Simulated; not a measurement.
**Ligand exchange: CHBrF2 + C2H5FMg → CHF3 + C2H5BrMg**

Species: CHBrF2 (bromodifluoromethane) `FC(F)Br`, singlet; C2H5FMg `C[CH2][Mg][F]`, singlet; CHF3 (trifluoromethane) `FC(F)F`, singlet; C2H5BrMg `C[CH2][Mg][Br]`, singlet. The partners trade Br for F: C–Br and Mg–F bonds give way to C–F and Mg–Br.

Shapes, held fixed at every level: PBE0-D4/def2-TZVP. Programs: an electronic-structure code. The zero-point and thermal change to 298 K, harmonic and unscaled (PBE0-D4/def2-TZVP), is +3.9 kJ/mol.

Q: Estimate ΔH(298 K) of this reaction.

A: The highest level, CCSD(T)/def2-TZVPP, gives ΔH(298 K) = -67.8 kJ/mol; the levels span -115.5 to -51.2. The column of differences is taken from that level and isn't an error. No measured value is set beside it here. Relativity is left out for Br. Outer-core shells of Br, Mg are correlated in most correlated rows, in sets that cover them unevenly. Core time is wall time times threads, on shared x86 and Arm servers, and rough.

| level | kind | ΔH(298 K) (kJ/mol) | less CCSD(T)/def2-TZVPP | core time (sum over the molecules) |
| --- | --- | --- | --- | --- |
| HF/def2-SVP | Hartree–Fock | -115.5 | -47.7 | – |
| PBE-D4/def2-TZVPP | GGA | -51.2 | +16.6 | 23 s |
| BHLYP-D4/def2-TZVPP | global hybrid | -76.8 | -9.0 | 25 s |
| wB97M-V/def2-TZVPP | range-separated hybrid | -66.7 | +1.1 | 90 s |
| B2PLYP/def2-TZVPP | double hybrid | -61.5 | +6.3 | 42 s |
| CCSD(T)/def2-SVP | coupled cluster or CI | -85.8 | -18.0 | 39 s |
| CCSD/def2-TZVPP | coupled cluster or CI | -72.4 | -4.6 | – |
| CCSD(T)/def2-TZVPP | coupled cluster or CI | -67.8 | 0.0 | 9.3 min |

Every level makes the exchange exothermic, so fluorine prefers carbon here even though magnesium is the harder, more electropositive partner. Replacing Br by F strengthens the bond at either centre, but the gain at carbon outweighs the loss at magnesium. Geminal fluorines probably add to this: lone-pair donation into neighbouring C–F antibonding orbitals, together with favourable electrostatics at the positively charged carbon, stabilises CHF3.

In the small basis, correlation reduces the exothermicity from -115.5 to -85.8 kJ/mol, and triples act in the same direction in the larger one. Enlarging the basis at CCSD(T) also lowers it, to -67.8 kJ/mol. This suggests that the compact set underbinds the reactant Mg–F unit, whose fluoride-like density needs more flexible functions. The Hartree–Fock value therefore combines missing correlation with a basis deficiency.

The sign is secure across these levels, but the size is less so: with a basis shift this large, the near-coincidence of wB97M-V and CCSD(T) doesn't establish that either is close to the basis-set limit.

Run times: 28 timed runs behind this (inputs of 5 to 9 atoms) took 0.5 s to 1.8 min of wall time each (median 4.1 s), on 2 to 4 threads of various Arm Neoverse and Intel Xeon processors (where recorded). Of these: PBE-D4/def2-TZVPP single point (4 runs), 0.65 to 2.9 s each; BHLYP-D4/def2-TZVPP single point (4 runs), 0.65 to 3.3 s each; CCSD(T)/def2-SVP single point (4 runs), 0.5 to 5.5 s each; wB97M-V/def2-TZVPP single point (4 runs), 2.4 to 9.5 s each; CCSD(T)/def2-TZVPP single point (4 runs), 4.3 to 87 s each; PBE0-D4/def2-TZVP vibrational analysis (4 runs), 11 s to 1.8 min each. This isn't a like-for-like benchmark. Some hosts were shared, so the times are rough. The program was a development build.
